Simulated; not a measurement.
## A Li vacancy and a Cl vacancy, 4.39 Å apart on the ideal sites in rocksalt LiCl, 62 atoms, charge 0

All numbers come from an electronic-structure code (PAW, plane waves, no spin–orbit coupling) at the single k point (¼, ¼, ¼) without its symmetry partners. The atoms were relaxed with PBEsol in a fixed cell; other functionals are single points on those atoms unless said otherwise. The valence top and gap of the host come from its small cell on a dense mesh, with the band extrema sought between the mesh points, lined up by the mean potential, PBEsol gap 6.34 eV, r²SCAN gap 7.46 eV.

Relaxed structure:

```xyz
62
Lattice="10.1327 0.0000 0.0000 0.0000 10.1327 0.0000 0.0000 0.0000 10.1327" Properties=species:S:1:pos:R:3 pbc="T T T"
Cl    2.5255    0.0602    0.0583
Cl    2.5160    0.0623    5.0083
Cl    2.5160    5.0101    0.0566
Cl    2.4660    5.0174    5.0140
Cl    7.6102    0.0130    0.0110
Cl    7.6244    0.0216    5.0525
Cl    7.6246    5.0532    0.0179
Cl    7.6999    5.0540    5.0535
Cl    0.0621    2.5228    0.0573
Cl    0.0655    2.5140    5.0080
Cl    0.0165    7.6089    0.0116
Cl    0.0233    7.6224    5.0510
Cl    5.0125    2.5121    0.0621
Cl    5.0193    2.4642    5.0125
Cl    5.0558    7.6212    0.0192
Cl    5.0569    7.6959    5.0526
Cl    0.0618    0.0604    2.5218
Cl    0.0161    0.0140    7.6059
Cl    0.0660    5.0102    2.5092
Cl    0.0247    5.0547    7.6206
Cl    5.0144    0.0610    2.5108
Cl    5.0561    0.0220    7.6198
Cl    5.0151    5.0146    2.4617
Cl    5.0580    5.0543    7.6935
Cl    2.5273    2.5247    7.5952
Cl    2.5255    7.5982    2.5207
Cl    2.5317    7.6080    7.6045
Cl    7.6008    2.5245    2.5214
Cl    7.6102    2.5293    7.6053
Cl    7.6095    7.6061    2.5267
Cl    7.6075    7.6062    7.6033
Li   10.1311   10.1306   10.1302
Li    0.0003   10.1306    5.0656
Li    0.0015    5.0657   10.1274
Li    0.0078    5.0691    5.0650
Li    5.0697   10.1294   10.1259
Li    5.0704    0.0042    5.0648
Li    5.0696    5.0644    0.0015
Li    2.5538    2.5495    9.9087
Li    2.6005    2.5981    5.2756
Li    2.5510    7.5773   10.1011
Li    2.5969    7.5254    5.0819
Li    7.5765    2.5472   10.1019
Li    7.5289    2.5958    5.0851
Li    7.5840    7.5800   10.1196
Li    7.5342    7.5316    5.0762
Li    2.5543    9.9117    2.5493
Li    2.5503   10.1042    7.5732
Li    2.5949    5.2785    2.5931
Li    2.6002    5.0871    7.5261
Li    7.5797   10.1038    2.5450
Li    7.5844   10.1231    7.5801
Li    7.5202    5.0857    2.5957
Li    7.5368    5.0771    7.5310
Li    9.9145    2.5509    2.5485
Li   10.1080    2.5477    7.5712
Li   10.1062    7.5724    2.5439
Li   10.1255    7.5817    7.5801
Li    5.2822    2.5947    2.5931
Li    5.0902    2.5965    7.5200
Li    5.0885    7.5264    2.5930
Li    5.0799    7.5286    7.5280
```

Chemical potentials μ are those of reference phases of the elements at zero temperature by the same functional (the usual solids, diamond for C, grey Sn, and the molecules H2, N2, O2, F2, Cl2, Br2 and S8).

| functional | E(defect) − E(host) − Σ nμ + q·E_VBM (eV) | monopole (eV) | alignment (eV) | formation energy at E_F = VBM (eV) | moment (μB) | wall time, shared host |
| --- | --- | --- | --- | --- | --- | --- |
| PBEsol | 5.02 | 0.00 | 0.00 | 5.02 | 0 (no spin) | 20 s on 7 threads of Neoverse-V2 (relaxation) |

(1) Estimate the formation energy and moment that r²SCAN gives on these atoms.

r²SCAN one-electron levels near the gap (the ten most localised at most), from the host's valence top:

```csv
level (eV),spin,filling,atoms sharing it,element of the atom with most weight
-0.26,both,2.00,28.9,spread
-0.26,both,2.00,28.9,spread
-0.21,both,2.00,29.3,spread
-0.20,both,2.00,14.7,Cl
-0.11,both,2.00,28.9,spread
0.00,both,2.00,21.6,spread
0.00,both,2.00,21.7,spread
0.05,both,2.00,12.8,Cl
0.05,both,2.00,12.8,Cl
5.78,both,0.00,11.9,Li
```

All elements are taken at their own reference at once; growth conditions shift these energies, within the limits that competing phases set.

One k point and a cell of this size can leave errors of several tenths of an eV in such numbers.

Answers

(1) 5.43 eV at E_F = VBM, moment 0 (no spin).
